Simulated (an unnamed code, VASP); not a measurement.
**Two plane-wave programs on GePt2**

```
Ge Pt
1.0
     1.65391    0.95488    4.99522
    -1.65391    0.95488    4.99522
     0.00000   -1.90977    4.99522
Ge Pt
1 2
Direct
  0.00000 0.00000 0.00000
  0.75000 0.75000 0.75000
  0.25000 0.25000 0.25000
```

Alike in both runs: task single point; functional PBE; k mesh 6 × 6 × 6; occupations gaussian, width 0.1 eV; no spin polarisation.

|  | VASP | unnamed code |
| --- | --- | --- |
| version | VASP 6.6.1 | unnamed code |
| potentials or method | VASP PAW PBE potentials, release 64 (Ge_d, Pt) | scalar-relativistic, plane waves, PAW |
| plane-wave cutoff (eV) | 520 | 420 |
| valence electrons in the cell | 34 | 50 |

```csv
,VASP,unnamed code,unnamed code less VASP
gap on the k mesh at the Fermi level (eV),none,none,-
rms of the force components (eV/Å),2.527,2.484,-0.0433
```

Atom by atom the forces differ by 0.043 eV/Å (rms over components). A gap of «none» marks a metal or a gap that the smearing closes. The two sets of potentials don't hold the same shells in valence.

Caveats: the k mesh is coarse (spacing up to 0.37 Å⁻¹), so the values aren't converged; forces of over 1 eV/Å show positions far from the minimum, so gaps and moduli don't describe the material at rest. The runs have no spin-orbit coupling, so splittings on Pt are missing.
